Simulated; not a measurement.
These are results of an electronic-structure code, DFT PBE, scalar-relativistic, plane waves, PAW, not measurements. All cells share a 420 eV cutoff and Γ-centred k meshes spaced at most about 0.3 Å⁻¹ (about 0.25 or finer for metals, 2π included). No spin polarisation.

Temperature and zero-point effects are left out.

Question: Order these relaxed structures of Ti2Cl by energy, lowest first, with the energy over the lowest of them.
A.

```cif
data_structure
_symmetry_space_group_name_H-M 'C2/m'
_symmetry_Int_Tables_number 12
_cell_length_a 5.7216
_cell_length_b 3.0049
_cell_length_c 6.2443
_cell_angle_alpha 90.000
_cell_angle_beta 99.424
_cell_angle_gamma 90.000
_cell_volume 105.91
loop_
_atom_site_label
_atom_site_type_symbol
_atom_site_symmetry_multiplicity
_atom_site_Wyckoff_symbol
_atom_site_fract_x
_atom_site_fract_y
_atom_site_fract_z
_atom_site_occupancy
Ti1 Ti 4 i 0.62100 0.00000 0.33628 1
Cl1 Cl 2 a 0.00000 0.00000 0.00000 1
```

B.

```cif
data_structure
_symmetry_space_group_name_H-M 'P-3m1'
_symmetry_Int_Tables_number 164
_cell_length_a 3.1075
_cell_length_b 3.1075
_cell_length_c 14.3631
_cell_angle_alpha 90.000
_cell_angle_beta 90.000
_cell_angle_gamma 120.000
_cell_volume 120.11
loop_
_atom_site_label
_atom_site_type_symbol
_atom_site_symmetry_multiplicity
_atom_site_Wyckoff_symbol
_atom_site_fract_x
_atom_site_fract_y
_atom_site_fract_z
_atom_site_occupancy
Ti1 Ti 2 c 0.00000 0.00000 0.76489 1
Ti2 Ti 2 d 0.33333 0.66667 0.08210 1
Cl1 Cl 2 d 0.33333 0.66667 0.64913 1
```

C.

```cif
data_structure
_symmetry_space_group_name_H-M 'P-3m1'
_symmetry_Int_Tables_number 164
_cell_length_a 3.1718
_cell_length_b 3.1718
_cell_length_c 6.0026
_cell_angle_alpha 90.000
_cell_angle_beta 90.000
_cell_angle_gamma 120.000
_cell_volume 52.30
loop_
_atom_site_label
_atom_site_type_symbol
_atom_site_symmetry_multiplicity
_atom_site_Wyckoff_symbol
_atom_site_fract_x
_atom_site_fract_y
_atom_site_fract_z
_atom_site_occupancy
Ti1 Ti 2 d 0.33333 0.66667 0.33564 1
Cl1 Cl 1 a 0.00000 0.00000 0.00000 1
```

Answer: B (0 meV/atom), A (271 meV/atom), C (290 meV/atom). Forms: B P-3m1; A C2/m; C anti-cadmium iodide type, P-3m1. Counting Cl atoms around Ti (those within 1.25 times the shortest such distance or 1.15 times the sum of covalent radii, 1.27 where that leaves under three; a plus sign parts nearer from farther groups; the shortest distance is added where it exceeds 1.18 times the sum of covalent radii; a slash parts the counts of unlike sites): B has Ti 3/3+3 from 4.3 Å; A has Ti 2+1; C has Ti 3. All come from invented guesses. The lowest form computed isn't among them: it has space group R-3m (No. 166), 20.0 Å³/atom and lies 26 meV/atom below the best shown.

For metals, differences of a few meV/atom aren't resolved. In C2/m, P-3m1 at 17.4 Å³/atom an odd number of electrons in the primitive cell allows no gap without spin; a larger cell or a magnetic state could open one. Cells relaxed within their symmetry can be saddle points. Some candidate types were left out of the draw beforehand, so a known form may be missing.
